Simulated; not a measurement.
Energy ranking of Tl4Te structures

Level of theory: DFT PBE, scalar-relativistic, plane waves, PAW. Settings: cutoff 420 eV, Γ-centred meshes spaced at most about 0.3 Å⁻¹, and about 0.25 Å⁻¹ or finer for metals (2π included), Gaussian smearing. No spin polarisation.

Formation energies are uncorrected and refer to the elements' standard structures at the same level.

Temperature and zero-point effects are left out. Larger cells and other orderings weren't all tried, so the list isn't exhaustive. The k mesh leaves some 4 meV/atom of noise in the energy of each metallic cell. These runs have no spin–orbit coupling, which can matter for Te and Tl. The reference form of Te is held partly by dispersion forces, which this level lacks.

Invented guesses were relaxed alike, and ends that match in structure were merged. ΔE counts from the first row. Coordination counts Tl atoms around Te (those within 1.25 times the shortest such distance or 1.15 times the sum of covalent radii; the shortest distance is added where it is long for a bond). The ends were matched against large subsets of the Crystallography Open Database and the Materials Project, so a missing match doesn't prove that a structure is unreported.

```csv
#,reached from,type and space group,atoms,Å³/atom,coordination,ΔE (meV/atom),gap on mesh (eV),in databases
1,random cell,R-3m (No. 166),5,34.3,Te 8,0,0.00,no match
2,Co4H type (P-3m1),P-3m1 (No. 164),5,35.5,Te 6,71,0.00,no match
3,FeCl4 type (Cmmm),Cmmm (No. 65),5,37.7,Te 6,79,0.00,no match
4,SrAl4 type (I4/mmm),I4/mmm (No. 139),5,35.4,Te 8 from 3.5 Å,114,0.00,no match
5,random cell,P-6m2 (No. 187),5,37.1,Te 6,124,0.00,no match
6,random cell,R3m (No. 160),5,41.2,Te 9 from 3.4 Å,136,0.00,no match
```

The lowest: Space group R-3m (No. 166), trigonal, a = 5.665 Å, c = 18.496 Å. Around Tl on its first site lie 3 Te at 3.46 Å and 11 Tl at 3.74–4.09 Å; Tl on its second site has 1 Te at 3.22 Å, 3 Tl at 3.28 Å, 6 Tl at 3.74–3.87 Å and 1 Tl at 4.09 Å; around Te lie 2 Tl at 3.22 Å and 6 Tl at 3.46 Å. Its energy over the elements is −0.12 eV/atom. Whether it is stable depends on the other phases of the system, which aren't compared here. An observed structure of this formula, if there is one, may be missing.

```cif
data_structure
_symmetry_space_group_name_H-M 'P 1'
_symmetry_Int_Tables_number 1
_cell_length_a 6.9790
_cell_length_b 6.9790
_cell_length_c 6.9790
_cell_angle_alpha 47.888
_cell_angle_beta 47.888
_cell_angle_gamma 47.888
_cell_volume 171.34
loop_
_atom_site_label
_atom_site_type_symbol
_atom_site_fract_x
_atom_site_fract_y
_atom_site_fract_z
_atom_site_occupancy
Tl1 Tl 0.10489 0.10489 0.10489 1
Tl2 Tl 0.89511 0.89511 0.89511 1
Tl3 Tl 0.67388 0.67388 0.67388 1
Tl4 Tl 0.32612 0.32612 0.32612 1
Te1 Te 0.50000 0.50000 0.50000 1
```

The second: Space group P-3m1 (No. 164), trigonal, a = 4.303 Å, c = 11.086 Å. Tl on its first site is surrounded by 3 Te at 3.18 Å and 3 Tl at 3.45 Å; Tl on its second site has 6 Tl at 3.42–3.45 Å; Te has 6 Tl at 3.18 Å. Counting Tl atoms around Te, the first has Te 8 and the second has Te 6. Cells relaxed within their symmetry can be saddle points. Some structure types and database cells were kept out of the candidates from the start, so a known form may be missing.
